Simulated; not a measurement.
Stackings of close-packed layers of BP (tetrahedral net, letters for double layers), each relaxed to a stress under 0.05 GPa; h and k mark layers whose two neighbours have the same or different letters; energies count from the stacking AB (P6_3mc).

Computed with DFT PBEsol, scalar-relativistic, plane waves, PAW.

Settings: cutoff 420 eV, Γ-centred mesh 12×12×3 on the computed 8-atom cell, Gaussian smearing of 0.02 eV; no spin polarisation.

Start (ABCB (hkhk)):

```
CELL_PARAMETERS angstrom
3.17934 0.00000 0.00000
-1.58967 2.75339 0.00000
0.00000 0.00000 10.54825
ATOMIC_POSITIONS crystal
B 0.00000 0.00000 0.00000
P 0.00000 0.00000 0.18750
B 0.33333 0.66667 0.25000
P 0.33333 0.66667 0.43750
B 0.66667 0.33333 0.50000
P 0.66667 0.33333 0.68750
B 0.33333 0.66667 0.75000
P 0.33333 0.66667 0.93750
```

Question: What does the relaxation give?

Answer: The free energy falls by 1 meV/atom.

```
excess energy (meV/atom)   : -8.8
spacing of like layers (Å) : 2.623
a (Å)                      : 3.187
gap on the mesh (eV)       : 1.20
```

Relaxed structure:
```yaml
crystal:
  lattice:
    - [3.18692, 0.00000, 0.00000]
    - [-1.59346, 2.75995, 0.00000]
    - [0.00000, 0.00000, 10.49010]
  atoms:
    - { symbol: B, position: [0.00000, 0.00000, 0.99939] }
    - { symbol: P, position: [0.00000, 0.00000, 0.18793] }
    - { symbol: B, position: [0.33333, 0.66667, 0.25074] }
    - { symbol: P, position: [0.33333, 0.66667, 0.43694] }
    - { symbol: B, position: [0.66667, 0.33333, 0.49939] }
    - { symbol: P, position: [0.66667, 0.33333, 0.68793] }
    - { symbol: B, position: [0.33333, 0.66667, 0.75074] }
    - { symbol: P, position: [0.33333, 0.66667, 0.93694] }
```

An odd mesh misses points on the zone edge, so a gap read on it can be too wide.

It took 27 s on 1 thread of Intel(R) Xeon(R) Platinum 8488C (Sapphire Rapids), on a shared host, peak memory 0.42 GiB.